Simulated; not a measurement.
GaP: frozen-core PAW against all-electron methods

```
CELL_PARAMETERS angstrom
0.00000 2.58047 2.58047
2.58047 0.00000 2.58047
2.58047 2.58047 0.00000
ATOMIC_POSITIONS crystal
Ga 0.00000 0.00000 0.00000
P 0.50000 0.50000 0.50000
```

Atom numbers follow the list: Ga1, P2.

The conventional cell has a = 5.161 Å, b = 5.161 Å, c = 5.161 Å, α = 90.00°, β = 90.00°, γ = 90.00°. Ga (atom 1) has 6 P at 2.58 Å as nearest neighbours. P (atom 2) has 6 Ga at 2.58 Å as nearest neighbours.

The structure comes from a relaxation in the same program, started in the rocksalt type, and has space group Fm-3m. Whether it is a known phase or the ground state wasn't checked.

Levels of theory: DFT, r2SCAN, PAW with the program's default frozen-core files, scalar-relativistic; DFT, r2SCAN, all-electron LAPW, scalar-relativistic.

For PAW: a Γ-centred 12×12×12 k mesh, Fermi–Dirac smearing of 0.05 eV, cutoff 500 eV, no spin polarisation; the PAW files were made with PBE, and the program remakes their frozen cores for this functional. LAPW targets a basis error of 1 meV/atom. The runs share mesh, smearing and spin set-up. Plane-wave (PAW) pressures include the program's estimate of the Pulay term.

Stress and pressure are positive in compression.

Levels count from the Fermi level.

```
                      quantity     PAW    LAPW
                pressure (GPa)   -2.26   -2.28
highest filled level at X (eV)  -2.779  -2.779
  lowest empty level at X (eV)   3.812   3.812
highest filled level at U (eV)  -0.043  -0.041
  lowest empty level at U (eV)   6.358   6.357
highest filled level at K (eV)  -0.043  -0.041
  lowest empty level at K (eV)   6.358   6.357
```

PAW's pressure differs from the LAPW value by +0.02 GPa.

Run times: of two timed runs behind this (inputs of 2 atoms), the shorter took 8.9 s of wall time and the longer 17 s, on one thread (processor not recorded). The program was a development build.
